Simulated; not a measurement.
An ordered 8-atom cell of InGaN₂ on the wurtzite lattice (Pmc2_1), relaxed with r2SCAN. It is orthorhombic, Pmc2_1 (No. 26); conventional cell a = 3.344 Å, b = 5.855 Å, c = 5.452 Å, 13.34 Å³ an atom. Ga has 4 N at 1.94–1.98 Å; In has 4 N at 2.13–2.17 Å; N has 2 Ga at 1.94–1.95 Å and 2 In at 2.13 Å; N has 2 Ga at 1.98 Å and 2 In at 2.17 Å.

```cif
data_structure
_symmetry_space_group_name_H-M 'Pmc2_1'
_symmetry_Int_Tables_number 26
_cell_length_a 3.3443
_cell_length_b 5.8550
_cell_length_c 5.4518
_cell_angle_alpha 90.000
_cell_angle_beta 90.000
_cell_angle_gamma 90.000
_cell_volume 106.75
loop_
_atom_site_label
_atom_site_type_symbol
_atom_site_symmetry_multiplicity
_atom_site_Wyckoff_symbol
_atom_site_fract_x
_atom_site_fract_y
_atom_site_fract_z
_atom_site_occupancy
Ga1 Ga 2 a 0.00000 0.33934 0.00082 1
In1 In 2 b 0.50000 0.82635 0.00180 1
N1 N 2 a 0.00000 0.35722 0.64414 1
N2 N 2 b 0.50000 0.81615 0.60324 1
```

The questions ask for values computed with an electronic-structure code on this geometry. Simulation only: non-magnetic, and no claim that this is the phase found in nature.

Question: Is there a gap with PBE, and of what kind?

Answer: The PBE gap is direct at Γ: 0.53 eV.

Question: What does PBE+SOC give for the gap (8×4×6 mesh)?

Answer: With PBE+SOC the gap is 0.53 eV and direct, at Γ. The gap differs by 0.00 eV from PBE's.

Question: How does the gap change from PBE to HSE06 (4×4×4)?

Answer: The HSE06 gap is direct at Γ: 1.61 eV. The gap differs by +1.08 eV from PBE's.

Question: What does PBE0 give for the gap (4×4×4 mesh)?

Answer: PBE0 gives a direct gap of 2.27 eV at Γ. The gap differs by +1.74 eV from PBE's.

Question: Roughly how does the cost of the PBE+SOC run (8×4×6) compare with r2SCAN's (8×4×6)?

Answer: About 3 times as much (100 core-seconds against 30 core-seconds, on 4 threads of Intel(R) Xeon(R) 6975P-C (Granite Rapids), on a shared host).

Question: What do these levels agree on?

Answer: r2SCAN covers 30 % of the step from PBE to HSE06, while HSE06 needs about 8 times r2SCAN's rough cost (on a coarser mesh). Spin-orbit coupling moves the least or the direct gap by up to 0.01 eV, so it can be left out where a tenth of an eV counts. Among these functionals the gap stays direct.

Only the levels marked +SOC include spin-orbit coupling.
